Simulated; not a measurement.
The calculation used an electronic-structure code, DFT PBE, scalar-relativistic, plane waves, PAW. Settings: cutoff 420 eV, Γ-centred meshes spaced at most about 0.3 Å⁻¹, and about 0.25 Å⁻¹ or finer for metals (2π included), Gaussian smearing. No spin polarisation.

The zero of energy is the elements' standard structures at the same level (F₂ as a molecule); no fitted shifts are applied.

Temperature and zero-point effects are left out. Larger cells and other orderings weren't all tried, so the list isn't exhaustive. The cell is a metal run without spin; a magnetic state may lie lower.

A search for CaF gave 10 distinct relaxed structures. Coordination counts F atoms around Ca (those within 1.25 times the shortest such distance or 1.15 times the sum of covalent radii). Cells relaxed within their symmetry can be saddle points.

Problem. Which structure of CaF came out lowest?

Solution. The one with the litharge type, space group P4/nmm (No. 129), reached from: a relaxed cell, shaken at random and relaxed again. It has a = 3.939 Å, c = 5.702 Å, 22.1 Å³/atom, no gap on the mesh. Ca has 4 F at 2.36 Å; F is surrounded by 4 Ca at 2.36 Å and 4 F at 2.79 Å. Its energy over the elements is −2.89 eV/atom. A negative formation energy is needed for stability but isn't enough: competing phases decide. An observed structure of this formula, if there is one, may be missing.

```
Ca F
1.0
     3.93930    0.00000    0.00000
     0.00000    3.93930    0.00000
     0.00000    0.00000    5.70200
Ca F
2 2
Direct
  0.50000 0.00000 0.77328
  0.00000 0.50000 0.22672
  0.00000 0.00000 0.00000
  0.50000 0.50000 0.00000
```

Problem. How much higher is the Fm-3m structure with 18.7 Å³/atom and coordination Ca 6 (reached from: BaO type (Fm-3m))?

Solution. 0.60 eV/atom. It has the rock salt type. It has no gap on its mesh.

Problem. How much higher is the P-3m1 structure with 20.7 Å³/atom and coordination Ca 4 (reached from: a relaxed cell, shaken at random and relaxed again)?

Solution. 69 meV/atom. It has no gap on its mesh.

Some candidate types were left out of the draw beforehand, so a known form may be missing.
